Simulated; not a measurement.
## What a trial cell of Tl3Te2 relaxes into

Level of theory: DFT PBE, scalar-relativistic, plane waves, PAW. Cutoff 420 eV, Γ-centred k mesh, Gaussian smearing, no spin polarisation in the final step.

The start puts Tl3Te2 on the anti-A-type sesquioxide structure type (P-3m1, No. 164), with Te in place of La, Tl in place of O, at a guessed volume.

```
CELL_PARAMETERS angstrom
4.80697 0.00000 0.00000
-2.40348 4.16296 0.00000
0.00000 0.00000 7.47886
ATOMIC_POSITIONS crystal
Tl 0.00000 0.00000 0.00000
Tl 0.33333 0.66667 0.64500
Tl 0.66667 0.33333 0.35500
Te 0.33333 0.66667 0.24500
Te 0.66667 0.33333 0.75500
```

Cell and atoms relax at zero pressure; the relaxation can't lower the symmetry of the start. After a coarse first stage the cell is made exact in the group found at 0.06 Å.

The zero of energy is the elements' standard structures at the same level; no fitted shifts are applied.

Q: Which crystal results?

A: It keeps P-3m1 (No. 164). The result has the A-type sesquioxide structure. Conventional cell: a = 5.476 Å, c = 7.280 Å. Around Tl on Wyckoff site a (1 atom of the primitive cell) lie 6 Te at 3.56 Å and 6 Tl at 3.95 Å; Tl on Wyckoff site d (2 atoms of the primitive cell) has 4 Te at 3.25–3.28 Å, 6 Tl at 3.95–4.05 Å and 1 Te at 4.00 Å; around Te lie 4 Tl at 3.25–3.28 Å, 3 Tl at 3.56 Å and 1 Tl at 4.00 Å.

```cif
data_structure
_symmetry_space_group_name_H-M 'P-3m1'
_symmetry_Int_Tables_number 164
_cell_length_a 5.4757
_cell_length_b 5.4757
_cell_length_c 7.2798
_cell_angle_alpha 90.000
_cell_angle_beta 90.000
_cell_angle_gamma 120.000
_cell_volume 189.03
loop_
_atom_site_label
_atom_site_type_symbol
_atom_site_symmetry_multiplicity
_atom_site_Wyckoff_symbol
_atom_site_fract_x
_atom_site_fract_y
_atom_site_fract_z
_atom_site_occupancy
Tl1 Tl 1 a 0.00000 0.00000 0.00000 1
Tl2 Tl 2 d 0.33333 0.66667 0.67437 1
Te1 Te 2 d 0.33333 0.66667 0.22409 1
```

Q: What are its volume, energy, density and gap?

A: The volume per atom is 37.81 Å³, the density is 7.63 g/cm³ and the energy over the elements is -0.24 eV/atom. The gap on the 12×12×6 mesh is 0 eV (a metal).

The final run used a 12×12×6 mesh on its 5-atom cell and 0.10 eV smearing. For metals, differences of a few meV/atom aren't resolved. Spin–orbit coupling is left out. A structure relaxed within its symmetry needn't be a true minimum. The steps took roughly 2.8 core-minutes in all.